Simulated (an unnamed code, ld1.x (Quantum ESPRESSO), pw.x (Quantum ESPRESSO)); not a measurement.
# Equation-of-state test of one TM potential (Sc)

```
Element                 : Sc
Generator               : ld1.x (Quantum ESPRESSO) 7.5
Type                    : norm-conserving Troullier–Martins (Kleinman–Bylander form)
Functional              : LDA (PW92)
Relativity              : scalar-relativistic
Frozen core             : [Ar]
Valence charge          : 3
Reference configuration : 3d1 4s2 4p0
Partial waves           : 4s (bound): rc 3.25 bohr; 3d (bound): rc 2.60 bohr; 4p (bound, empty): rc 4.20 bohr
Local potential         : the p channel
Core correction         : a·sin(br)/r model core inside 1.85 bohr
```

Atomic tests: cutoffs needed: 30 Ry and 40 Ry (the cutoffs (Ry, on a coarse ladder) from which the occupation-weighted sum of valence levels, in a spherical-Bessel basis at the reference potential, stays within 10 and 1 mRy of its value at 400 Ry); ghost test: ghost state, extra bound levels that the all-electron valence spectrum of the same l lacks: s at -0.93 eV; a true bound ghost makes a file unfit for plane-wave use (spherical-Bessel basis up to 400 Ry, 20 bohr box); configuration tests: 2 of 9 tests not solved or not reliable.

Crystal test: diamond Sc in pw.x 7.5, no spin, 8³ k-points, Fermi–Dirac smearing 0.01 Ry, cutoffs 50/200 Ry. The reference is all-electron LAPW (unnamed code) with the same functional, mesh and smearing; V0 and B0 come from Birch–Murnaghan fits to the pressures at five volumes. Errors are pseudo minus all-electron; Δ is the rms difference of the E(V) curves that follow from these fits, minima aligned, over ±6 % about the mean V0. Mesh and smearing are coarse, so the numbers serve the comparison and aren't converged zero-temperature values; the lattice is a test structure that the element need not adopt.

| V (Å³/atom) | P all-electron (GPa) | P pseudo (GPa) |
| --- | --- | --- |
| 26.036 | 0.45 | 6.55 |
| 26.721 | 0.23 | 5.79 |
| 27.406 | -0.03 | 5.09 |
| 28.091 | -0.29 | 4.46 |
| 28.776 | -0.54 | 3.89 |

All-electron: a0 = 6.024 Å (V0 = 27.33 Å³/atom), B0 = 10.1 GPa.

Pseudopotential: mean pressure error (GPa): +5.19. The pressure does not cross zero within the volumes sampled, so no fit is given. The largest radius (4.20 bohr) exceeds half the bond length (2.47 bohr), so the spheres overlap, which is one possible source of error among others. This is a poor potential for the solid. Note: ghost state, extra bound levels that the all-electron valence spectrum of the same l lacks: s at -0.93 eV. A true bound ghost makes a file unfit for plane-wave use. Atomic configuration tests: 2 of 9 tests not solved or not reliable. The logarithmic derivative shows an extra or strongly shifted pseudo pole above the reference energy (s near 0.17 Ry).

Question: At the middle volume, how do free energy and pressure move when the wave cutoff is lowered (ecutrho kept at four times it)?

Answer:

| cutoff (Ry) | shift of F (meV/atom) | shift of P (GPa) |
| --- | --- | --- |
| 22 | +1468.9 | -27.08 |
| 30 | +131.9 | -4.93 |
| 40 | +1.7 | -0.14 |

The run at the middle volume (29 k-points, 14 iterations) took about 6.3 s on one core of a shared host (AMD EPYC 9R45 96-Core Processor, 96 threads, 376 GiB, load 42).
